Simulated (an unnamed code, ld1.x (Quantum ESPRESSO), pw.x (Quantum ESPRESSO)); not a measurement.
## From atom to crystal: PAW potential for gold (Au)

gold (Au), PAW, made with ld1.x (Quantum ESPRESSO) 7.5 (PBE, scalar-relativistic). Core [Kr] 4d10 4f14, reference 5s2 5p6 5d10 6s1 6p0. Waves: 5s (bound): rcut 1.45, rcutus 1.80 bohr; 6s (bound): rcut 1.45, rcutus 1.80 bohr; 5p (bound): rcut 1.50, rcutus 2.00 bohr; 6p (bound, empty): rcut 1.50, rcutus 2.00 bohr; 5d (bound): rcut 1.60, rcutus 1.90 bohr; 5d channel at 0.8 Ry: rcut 1.60, rcutus 1.90 bohr. Local part: all-electron potential smoothed inside 1.40 bohr (lloc = -1). Core correction: Bessel-smoothed model core, default radius (core density twice the valence density). Augmentation charge: PSQ, inside the norm-conserving radii.

Crystal test: fcc Au in pw.x 7.5, no spin, 14³ k-points, Fermi–Dirac smearing 0.01 Ry, cutoffs 70/560 Ry. The lattice is a test structure that the element need not adopt, and mesh and smearing are coarse.

pw.x input:

```
&control
  calculation='scf', prefix='x', pseudo_dir='./', outdir='./tmp', tstress=.true., disk_io='none'
/
&system
  ibrav=0, nat=1, ntyp=1, ecutwfc=70, ecutrho=560, nbnd=18,
  occupations='smearing', smearing='fd', degauss=0.01
/
&electrons
  conv_thr=1e-09, mixing_beta=0.4, electron_maxstep=70
/
ATOMIC_SPECIES
Au 1.0 Au.UPF
CELL_PARAMETERS angstrom
  0.00000000 2.08611398 2.08611398
  2.08611398 0.00000000 2.08611398
  2.08611398 2.08611398 0.00000000
ATOMIC_POSITIONS crystal
Au 0.0000 0.0000 0.0000
K_POINTS automatic
14 14 14 0 0 0
```

```bash
pw.x < Au.scf.in > Au.scf.out
```

Question: How does the run end?

Answer: Failed (cdiaghg: S matrix not positive definite). The atomic test gives a lowest overlap eigenvalue of -0.32 in the p channel. Note: ghost state, extra bound levels that the all-electron valence spectrum of the same l lacks: d at -79.7 eV (p not tested). A true bound ghost makes a file unfit for plane-wave use. Its overlap operator is not positive definite. Atomic configuration tests: test run stopped at test 4 of 7 (negative rho). The log shows:

```
Message from routine setup:
     using ibrav=0 with symmetry is DISCOURAGED, use correct ibrav instead
     lattice parameter (alat)  =       5.5751  a.u.
     unit-cell volume          =     122.5295 (a.u.)^3
     number of electrons       =        19.00
     number of Kohn-Sham states=           18
     kinetic-energy cutoff     =      70.0000  Ry
     charge density cutoff     =     560.0000  Ry
     scf convergence threshold =      1.0E-09
     Exchange-correlation= SLA  PW   PBX  PBC
     number of k points=   104  Fermi-Dirac smearing, width (Ry)=  0.0100
     iteration #  1     ecut=    70.00 Ry     beta= 0.40
     Error in routine cdiaghg (65):
     S matrix not positive definite
```
